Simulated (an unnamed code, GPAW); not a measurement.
# 1,4-phenylene between two Pd chains: relaxation, then transmission at several levels, part 2 of 4

Wanted: T(E) of 1,4-phenylene between two Pd chains at a relaxed geometry in two programs, beside the unrelaxed structure.

GPAW 26.7.0 and the unnamed code; unnamed-code plane waves; relaxation of the junction with the lead ends held; PAW set soft_1 (the session's first sound run).

So far. Step 2 (Relaxing the atoms): The relaxation lowered the energy of the cell by 1.09 eV.

## 3. Plane-wave reference (PBE)

Plane waves give the reference curve, free of the bias of atom-centred orbitals.

This step: unnamed-code plane waves; Landauer transmission by layers, zero bias; PAW set soft_1 (unnamed code).

input.yaml reads:

```yaml
crystal:
  lattice:
    - [10.7981810221, 0.0, 0.0]
    - [0.0, 9.0, 0.0]
    - [0.0, 0.0, 44.4696518313]
  atoms:
    - { symbol: Pd, position: [0.5, 0.5, 0.0281090575] }
    - { symbol: Pd, position: [0.5, 0.5, 0.0843271725] }
    - { symbol: Pd, position: [0.5, 0.5, 0.1405452875] }
    - { symbol: Pd, position: [0.5, 0.5, 0.1967634024] }
    - { symbol: Pd, position: [0.5, 0.5, 0.2529815174] }
    - { symbol: Pd, position: [0.5, 0.5, 0.3091996324] }
    - { symbol: Pd, position: [0.5023169722, 0.4773432045, 0.3676239458] }
    - { symbol: Pd, position: [0.50024592, 0.5758122263, 0.425109966] }
    - { symbol: C, position: [0.5015189073, 0.5201241744, 0.4681358232] }
    - { symbol: H, position: [0.7023737783, 0.50917763, 0.4723426854] }
    - { symbol: H, position: [0.3005200974, 0.5182464031, 0.4726049295] }
    - { symbol: C, position: [0.6134168119, 0.5129189511, 0.4839719258] }
    - { symbol: C, position: [0.3897998321, 0.518130501, 0.4841181532] }
    - { symbol: C, position: [0.6137272061, 0.5129513193, 0.5157749701] }
    - { symbol: C, position: [0.3901085861, 0.5180865233, 0.5159172817] }
    - { symbol: H, position: [0.7029600729, 0.509172782, 0.5272791496] }
    - { symbol: H, position: [0.3010808568, 0.5183490893, 0.5275410332] }
    - { symbol: C, position: [0.5021670577, 0.5201358701, 0.5317544376] }
    - { symbol: Pd, position: [0.5027228463, 0.5755379689, 0.5747914522] }
    - { symbol: Pd, position: [0.5017540189, 0.4776544195, 0.6323488729] }
    - { symbol: Pd, position: [0.5, 0.5, 0.6908003676] }
    - { symbol: Pd, position: [0.5, 0.5, 0.7470184826] }
    - { symbol: Pd, position: [0.5, 0.5, 0.8032365976] }
    - { symbol: Pd, position: [0.5, 0.5, 0.8594547125] }
    - { symbol: Pd, position: [0.5, 0.5, 0.9156728275] }
    - { symbol: Pd, position: [0.5, 0.5, 0.9718909425] }
kpoints:
  mp_grid: { grid: [1, 1, 2] }
hamiltonian:
  xc: pbe
  pseudopotentials: { kind: paw, paw: { folder: soft_1 } }
scf:
  occupations: { method: fermi_dirac, width: 0.1 }
output:
  transmission:
    leads: [[0, 1]]
    e_range: [-2, 2]
    de: 0.025
    kmesh: [1, 1]
    reduced_basis: true
  write_potential: true
  write_density: true
  volumetric_format: npy
  elf: true
```

Run with:

```console
dft run input.yaml --threads 4 --pin off --max-ram 8192MiB --backend cpu --events-out ev --progress --plain --runs-dir out
```

Numbers of over 12 decimals in the logs are rounded to 6 here.

The program printed:

```text
[...]
Crystal: 26 atoms, lattice volume = 4321.722 Å³
Basis set: ecut = 420 eV, 84355 PW (Γ)
Bands: 190, of which v1, the nominal top of the filled ones, is band 158 counted from 1 (157 counted from 0)
Symmetry: 1 space group operations
[...]
k-points: 2
[...]
SCF iter   1: F=—  HF=-113129.206687 eV  |F-HF|=—  |Δ(HF+E_count)|=         —  Δρ=5.46e-2  dr2=4.11e2  ethr=3.10e-3  ⟨swp⟩=11.0  Hψ=1941  notcnv=0
[...]
SCF iter  17: F=-113094.380192 eV  HF=-113094.380192 eV  |F-HF|=2.80e-8  |Δ(HF+E_count)|=   2.96e-8  Δρ=7.57e-7  dr2=5.17e-8  ethr=3.16e-11  ⟨swp⟩=25.0  Hψ=1624  notcnv=0
SCF 1 converged in 17 iterations: F = -113094.380192 eV  dr2 = 5.17e-8
[...]
transmission: 56 of 336 steps passed
transmission: 112 of 336 steps passed
[...]
transmission: 336 of 336 steps passed
WARN: The output density's exchange-correlation potential varies sharply where the density is thin. Do not read a vacuum level from v_tot or v_xc, or from such a field of the output density. On a cell that repeats whose density bears no net charge and no dipole along the vacuum's axis use v_es (v_loc + v_h of the components); under efield.dipole_correction with no amplitude use v_es + v_field, which holds any externa [...]
SCF converged after 17 iterations
Free energy (F): -113094.380192 eV
[...]
Internal energy: -113092.733453 eV  (E = F + TS)
E sigma→0 (E₀):  -113093.556823 eV
Entropy (-TS):   -1.646740 eV (-63.336 meV/atom)
Fermi energy:    -3.697557 eV
[...]
--- Band table (eV) ---
  k-point 0: bands = [... 154 lower, -3.8083, -3.7972, -3.7324, -3.7234, -3.7001, -3.6635, -3.6006, -3.5952, ... 28 higher]
  k-point 1: bands = [... 154 lower, -3.8605, -3.8040, -3.7258, -3.7031, -3.6633, -3.6623, -3.6063, -3.6012, ... 28 higher]
--- Transmission ---
  basis      : 855 plane waves across, 56 finite elements along
  points     : 1, standing for a mesh of 1 x 1
  filling    : by the input's occupations and mesh, since the crystals that have channels conduct as metals do. If one of these is a semiconductor, that mesh has misplaced its level
  energies   : 161 from -2.000000 to 2.000000 eV about the Fermi level, 0.025000 eV apart; the leads are filled to 0.000000 eV, and channels, transmission and decay are at 0.000000 eV
  crystal 0  : Pd1, at the sites [0, 1], period 2.5000 Å, over 30.00 Å; its Hamiltonian steps by up to 1.1 meV
    offset         : up to 0.0000 Å between an atom of the period and one for which it stands
    filled         : 10.9 meV under the level at which it is neutral
    channels       : 4.000000e0 a spin
    conductance    : 3.1800e14 S/m² at 300 K; may be off by some 0.0 % by where its bands' edges are placed, 0.1 % from the distance to neutral
  junction   : crystal 0 to crystal 0, 0.70 to 42.67 Å
    transmission   : 1.005440e0 a spin
    error estimate : 3.240212e-4 a spin from the reduction of the transverse basis, at the most 5.059340e-3 at -1.625000 eV
    conductance    : 7.9366e13 S/m² at 300 K (7.9373e13 on every other energy)
    error estimate : 0.0 % from the energy spacing and 0.0 % from band edges of the leads and from resonances (wavevectors taken as independent; lower de), 0.0 % from the reduction of the transverse basis, 0.4 % from the steps of its leads' Hamiltonians or their offsets (lay more layers), 2.1 % from the distance to neutral
    resistance     : 9.4530e-3 Ω µm² beyond half of each lead's own
```

The job ended after 4.7 min (4 threads of Arm Neoverse V1, shared host; peak memory 7 GiB; 10 min of CPU time).

This step gave:

```
free energy                                             : -113094.3802 eV
lead level                                              : 0 eV from the Fermi level
transmission at the Fermi level (one spin)              : 1.005
open channels of the lead at the Fermi level (one spin) : 4
step of the potential along the lead                    : 1.1 meV
offset of the lead                                      : 0 Å
filling of the lead less its bulk value, in size        : 10.9 meV
conductance                                             : 0.9955 G₀
```

One spin. The transmission, zone mean by energy, zero at the Fermi level:

| energy (eV) | transmission, zone mean |
| --- | --- |
| -2.000 | 0.781 |
| -1.900 | 0.871 |
| -1.800 | 0.961 |
| -1.725 | 1.86 |
| -1.700 | 1.86 |
| -1.600 | 1.45 |
| -1.500 | 1.27 |
| -1.400 | 1.07 |
| -1.300 | 1.01 |
| -1.200 | 1.00 |
| -1.100 | 1.04 |
| -1.025 | 1.26 |
| -1.000 | 1.19 |
| -0.900 | 0.884 |
| -0.800 | 1.10 |
| -0.700 | 1.15 |
| -0.600 | 1.19 |
| -0.575 | 1.70 |
| -0.500 | 1.07 |
| -0.400 | 0.978 |
| -0.300 | 0.981 |
| -0.200 | 1.21 |
| -0.100 | 1.15 |
| 0.000 | 1.01 |
| 0.100 | 0.774 |
| 0.200 | 0.655 |
| 0.300 | 0.524 |
| 0.400 | 0.404 |
| 0.500 | 0.304 |
| 0.600 | 0.223 |
| 0.700 | 0.161 |
| 0.800 | 0.115 |
| 0.900 | 0.0830 |
| 1.000 | 0.0603 |
| 1.100 | 0.0444 |
| 1.200 | 0.0330 |
| 1.300 | 0.0249 |
| 1.400 | 0.0189 |
| 1.500 | 0.0145 |
| 1.600 | 0.0111 |
| 1.700 | 0.00853 |
| 1.800 | 0.00647 |
| 1.900 | 0.00480 |
| 2.000 | 0.00343 |

One spin. Table of open channels, zone mean by energy, zero at the Fermi level:

| energy (eV) | open channels, zone mean |
| --- | --- |
| -2.000 | 3 |
| -1.800 | 3 |
| -1.600 | 3 |
| -1.400 | 3 |
| -1.200 | 3 |
| -1.000 | 5 |
| -0.800 | 5 |
| -0.600 | 5 |
| -0.400 | 4 |
| -0.200 | 4 |
| 0.000 | 4 |
| 0.200 | 1 |
| 0.400 | 1 |
| 0.600 | 1 |
| 0.800 | 1 |
| 1.000 | 1 |
| 1.200 | 1 |
| 1.400 | 1 |
| 1.600 | 1 |
| 1.800 | 1 |
| 2.000 | 1 |

Crystal 0, spin -, k parallel (0, 0); distinct values, listed up to 1.5 1/Å. The Im kz of the slowest decaying states by energy, zero at the Fermi level:

```
energy (eV)  decay 1 (Å⁻¹)  decay 2 (Å⁻¹)  decay 3 (Å⁻¹)  decay 4 (Å⁻¹)
     -2.000          0.728          0.818          0.819           1.32
     -1.800          0.679          0.728          0.729           1.31
     -1.600          0.614          0.614          0.625           1.29
     -1.400          0.452          0.453          0.565           1.27
     -1.200         0.0750         0.0779          0.497           1.25
     -1.000          0.418           1.23           1.26           1.26
     -0.800          0.320           1.20           1.24           1.24
     -0.600          0.174           1.18           1.22           1.22
     -0.400          0.395          0.395           1.16           1.20
     -0.200          0.551           1.14           1.17           1.18
      0.000          0.656          0.656           1.12           1.15
      0.200         0.0868         0.0871          0.102          0.734
      0.400          0.177          0.177          0.225          0.797
      0.600          0.228          0.228          0.302          0.849
      0.800          0.263          0.263          0.361          0.894
      1.000          0.288          0.289          0.411          0.932
      1.200          0.306          0.307          0.454          0.966
      1.400          0.319          0.320          0.492          0.964
      1.600          0.326          0.327          0.525          0.941
      1.800          0.328          0.330          0.555          0.917
      2.000          0.324          0.327          0.582          0.887
```

Crystal 0, spin -, k parallel (0, 0). Re kz of states that move upwards against energy, zero at the Fermi level:

```
energy (eV)  channel 1 (Å⁻¹)  channel 2 (Å⁻¹)  channel 3 (Å⁻¹)  channel 4 (Å⁻¹)  channel 5 (Å⁻¹)
     -2.000           -0.781           -0.781            0.603                -                -
     -1.800           -0.711           -0.711            0.637                -                -
     -1.600           -0.646           -0.646            0.672                -                -
     -1.400           -0.586           -0.586            0.707                -                -
     -1.200           -0.527           -0.527            0.744                -                -
     -1.000           -0.470           -0.470            0.486            0.486            0.783
     -0.800           -0.413           -0.413            0.750            0.750            0.826
     -0.600           -0.355           -0.355            0.873             1.10             1.10
     -0.400           -0.294           -0.294            0.204            0.927                -
     -0.200           -0.226           -0.226            0.335            0.993                -
      0.000           -0.141           -0.141            0.425             1.08                -
      0.200            0.497                -                -                -                -
      0.400            0.557                -                -                -                -
      0.600            0.609                -                -                -                -
      0.800            0.655                -                -                -                -
      1.000            0.695                -                -                -                -
      1.200            0.732                -                -                -                -
      1.400            0.765                -                -                -                -
      1.600            0.796                -                -                -                -
      1.800            0.825                -                -                -                -
      2.000            0.853                -                -                -                -
```

The electrostatic potential energy of an electron (with the applied field's), less the Fermi level, planar mean oscillates, so the rows of the table below give means over windows of 2.52 Å about each position, cut where the curve ends. Its first 14 maxima inside the range that stand out by 2 % of the span (Å: eV): 2.5: 5.08, 5.0: 5.08, 7.6: 5.07, 9.9: 5.06, 12.5: 5.04, 15.0: 4.99, 17.6: 4.85, 20.0: 4.70, 22.2: 4.38, 24.5: 4.70, 26.8: 4.85, 29.5: 4.99, 32.0: 5.04, 34.5: 5.06. Its first 14 minima: 1.2: 3.69, 3.7: 3.69, 6.2: 3.68, 8.7: 3.67, 11.3: 3.66, 13.8: 3.60, 16.3: 3.52, 19.0: 3.45, 21.2: 2.93, 23.3: 2.93, 25.5: 3.45, 28.2: 3.52, 30.7: 3.60, 33.2: 3.66.

Table of electrostatic potential energy of an electron (with the applied field's), less the Fermi level, planar mean by z; means over each step:

```
z (Å)  electrostatic potential energy of an electron (with the applied field's), less the Fermi level, planar mean (eV)
 1.26                                                                                                              4.44
 3.78                                                                                                              4.44
 6.30                                                                                                              4.43
 8.82                                                                                                              4.42
11.34                                                                                                              4.41
13.86                                                                                                              4.36
16.38                                                                                                              4.27
18.90                                                                                                              4.17
21.42                                                                                                              3.70
23.94                                                                                                              3.83
26.46                                                                                                              4.22
28.98                                                                                                              4.34
31.50                                                                                                              4.37
34.02                                                                                                              4.41
36.54                                                                                                              4.42
39.06                                                                                                              4.43
41.58                                                                                                              4.43
44.10                                                                                                              4.21
```

The valence density, planar mean oscillates, so the rows of the table below give means over windows of 2.52 Å about each position, cut where the curve ends. Its first 14 maxima inside the range that stand out by 2 % of the span (Å: e/Å³): 1.2: 0.178, 3.7: 0.179, 6.2: 0.180, 8.7: 0.181, 11.3: 0.180, 13.8: 0.179, 16.3: 0.179, 19.0: 0.177, 21.2: 0.102, 23.3: 0.102, 25.5: 0.178, 28.2: 0.179, 30.7: 0.179, 33.2: 0.180. Its first 14 minima: 2.5: 0.0124, 5.0: 0.0124, 7.6: 0.0125, 9.9: 0.0126, 12.5: 0.0125, 15.1: 0.0109, 17.6: 0.0105, 20.0: 0.0211, 22.2: 0.0529, 24.5: 0.0211, 26.8: 0.0104, 29.4: 0.0109, 32.0: 0.0125, 34.5: 0.0126.

The valence density, planar mean by z; means over each step:

| z (Å) | valence density, planar mean (e/Å³) |
| --- | --- |
| 1.26 | 0.0736 |
| 3.78 | 0.0736 |
| 6.30 | 0.0736 |
| 8.82 | 0.0736 |
| 11.34 | 0.0736 |
| 13.86 | 0.0733 |
| 16.38 | 0.0733 |
| 18.90 | 0.0749 |
| 21.42 | 0.0661 |
| 23.94 | 0.0610 |
| 26.46 | 0.0717 |
| 28.98 | 0.0705 |
| 31.50 | 0.0742 |
| 34.02 | 0.0743 |
| 36.54 | 0.0743 |
| 39.06 | 0.0743 |
| 41.58 | 0.0744 |
| 44.10 | 0.101 |

Electrostatic potential energy in the ca plane at fractional y = 0.500, with atoms of Pd and C and H within 0.2 Å of it. With pseudopotentials it is smooth inside the atoms' cores, unlike the true potential.

Ten even steps from '0' (-47 eV) to '9' (2 eV), each cell a mean:
```
99999999999999999999999999999999999999999999
99999999999999999999999999999999999999999999
99999999999999999999999999999999999999999999
99999999999999999999999999999999999999999999
99999999999999999999999999999999999999999999
99999999999989999998999999999999999999999999
99999999999736999853799999999999999999999999
99999999999734688644799999999999999999999999
99999999999840033005899999999999999999999999
78999989999830033004899988999987789998778999
15898756887434577543478755789841137885102688
01787422684003898720048522488610005871000376
03788534686114788741168643589720016872000487
57999877898742255125789877899874468987435798
99999999999830032004899999999999899999889999
99999999999852366236899999999999999999999999
99999999999735899853799999999999999999999999
99999999999878999987899999999999999999999999
99999999999999999999999999999999999999999999
99999999999999999999999999999999999999999999
99999999999999999999999999999999999999999999
99999999999999999999999999999999999999999999
99999999999999999999999999999999999999999999
99999999999999999999999999999999999999999999
```
Columns run along c (16.0 Å, from fractional 0.37 to 0.73 of the cell; values clipped at the 3rd and 97th percentile), rows up along a (10.8 Å). Atoms in or near the plane, at fractional coordinates: C at (0.47, 0.50), H at (0.47, 0.70), H at (0.47, 0.30), C at (0.48, 0.61), C at (0.48, 0.39), C at (0.52, 0.61), C at (0.52, 0.39), H at (0.53, 0.70), H at (0.53, 0.30), C at (0.53, 0.50), Pd at (0.69, 0.50).

ELF in the ca plane at fractional y = 0.500, with atoms of Pd and C and H within 0.2 Å of it. It is the smooth field of the valence electrons, not physical close to the nuclei.

Values in units of 1e-1, 13 rows by 16 columns, each cell a mean:
```
0.0 0.0 0.0 0.0 0.0 0.0 0.0 0.0 0.0 0.0 0.0 0.0 0.0 0.0 0.0 0.0
0.0 0.0 0.0 0.3 1.4 0.1 0.5 1.3 0.0 0.0 0.0 0.0 0.0 0.0 0.0 0.0
0.1 0.1 0.0 2.8 8.3 1.3 4.6 7.6 0.4 0.1 0.1 0.1 0.1 0.1 0.2 0.1
0.5 0.5 0.3 4.0 9.9 4.1 7.7 9.2 0.6 0.5 0.5 0.5 0.4 0.5 0.6 0.5
1.2 1.3 1.3 1.4 7.1 6.0 5.8 5.4 0.8 1.5 1.2 1.3 1.1 1.2 1.5 1.3
3.1 2.2 3.1 3.4 7.1 5.6 6.2 5.9 2.9 2.9 2.1 3.8 2.7 2.7 3.8 2.2
3.5 2.6 4.3 5.6 4.9 2.9 5.0 5.3 4.3 4.0 2.5 3.4 3.4 3.2 3.1 2.8
2.5 2.0 2.5 2.3 6.3 6.0 5.3 5.0 2.0 2.3 1.8 3.1 2.2 2.3 3.3 1.9
0.9 1.1 1.0 2.0 8.6 5.9 7.2 7.0 0.5 1.2 0.9 1.0 0.9 1.0 1.2 1.1
0.3 0.4 0.2 3.9 9.9 3.3 7.0 9.3 0.7 0.3 0.3 0.4 0.3 0.4 0.5 0.4
0.1 0.1 0.0 1.8 6.4 0.7 2.9 5.7 0.2 0.0 0.1 0.1 0.1 0.1 0.1 0.1
0.0 0.0 0.0 0.1 0.5 0.0 0.1 0.4 0.0 0.0 0.0 0.0 0.0 0.0 0.0 0.0
0.0 0.0 0.0 0.0 0.0 0.0 0.0 0.0 0.0 0.0 0.0 0.0 0.0 0.0 0.0 0.0
```
Columns run along c (16.0 Å, from fractional 0.37 to 0.73 of the cell), rows up along a (10.8 Å). Atoms in or near the plane, at fractional coordinates: C at (0.47, 0.50), H at (0.47, 0.70), H at (0.47, 0.30), C at (0.48, 0.61), C at (0.48, 0.39), C at (0.52, 0.61), C at (0.52, 0.39), H at (0.53, 0.70), H at (0.53, 0.30), C at (0.53, 0.50), Pd at (0.69, 0.50).

Valence density in the ca plane at fractional y = 0.500, with atoms of Pd and C and H within 0.2 Å of it. It is the smooth field of the valence electrons, not physical close to the nuclei.

Ten steps, logarithmic in the rise over the least value, from '0' (0 e/Å³) to '9' (14 e/Å³), each cell a mean:
```
00000000000000000000000000000000000000000000
00000000000000000000000000000000000000000000
00000000000000000000000000000000000000000000
00000000000000000000000000000000000000000000
00000000000000000000000000000000000000000000
00000000000000011100011100000000000000000000
00000000000000134321124420000000000000000000
00000000000000135543345421000000000000000000
00010000000000135555555421000000000110000011
12333211112211235555555431112211112332111233
24787421245432345543345543235432135776323578
36899632357643455432235554356653247998424799
25898522356533455532245543346542237887423799
13455311223322245554455432223321124554212456
01111100011111135555555421011110001111100122
00000000000000135544455421000000000000000000
00000000000000135432234420000000000000000000
00000000000000022210012210000000000000000000
00000000000000000000000000000000000000000000
00000000000000000000000000000000000000000000
00000000000000000000000000000000000000000000
00000000000000000000000000000000000000000000
00000000000000000000000000000000000000000000
00000000000000000000000000000000000000000000
```
Columns run along c (16.0 Å, from fractional 0.34 to 0.70 of the cell), rows up along a (10.8 Å). Atoms in or near the plane, at fractional coordinates: C at (0.47, 0.50), H at (0.47, 0.70), H at (0.47, 0.30), C at (0.48, 0.61), C at (0.48, 0.39), C at (0.52, 0.61), C at (0.52, 0.39), H at (0.53, 0.70), H at (0.53, 0.30), C at (0.53, 0.50), Pd at (0.69, 0.50).

T at the Fermi level is 1.01 of 4 open channels a spin.

(Continued in part 3 of 4.)

[Logs are printed without paths, hosts, clocks, repeated set-up lines and the standing remarks that a program may print on its own settings, such as how far it seeks lower states.]

[Hosts, paths, dates, database ids (printed as entryN), source tags and the programs' standing remarks are cut or masked in the printed files.]
